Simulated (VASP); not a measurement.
**SnS: equation of state with PBE**

The system is SnS.

```
CELL_PARAMETERS angstrom
3.79884 0.00000 0.00000
0.00000 1.89841 3.50987
0.00000 -1.89841 3.50987
ATOMIC_POSITIONS crystal
Sn 0.00000 0.50574 0.50574
S 0.00000 0.23276 0.23276
```

The cell was built by a generator and needn't be a form met in nature.

* Program: VASP 6.6.1
* Task: equation of state
* Functional: PBE
* Potentials or basis: VASP PAW PBE potentials, release 64 (Sn_d, S)
* Cutoff: 520 eV
* k mesh: 7 × 8 × 8
* Occupations: fermi-dirac, width 0.05 eV
* Spin: no spin polarisation
* Further INCAR settings: ALGO = Normal; EDIFF = 1e-07; NBANDS = 17

The equilibrium volume is outside the volumes run.

Energy against volume, from the lowest point:
| volume (Å³/atom) | energy (meV/atom) |
| --- | --- |
| 23.794 | 803.87 |
| 24.300 | 643.29 |
| 24.806 | 494.54 |
| 25.312 | 356.62 |
| 25.819 | 228.69 |
| 26.325 | 110.03 |
| 26.831 | 0.00 |

All runs of the series together: 7.7 min on 1 thread of Intel(R) Xeon(R) Platinum 8259CL CPU @ 2.50GHz (Skylake/Cascade Lake) (shared host).

Caveat: this functional lacks dispersion, which binds the layers, so the pressure and a relaxed spacing across them are unreliable.
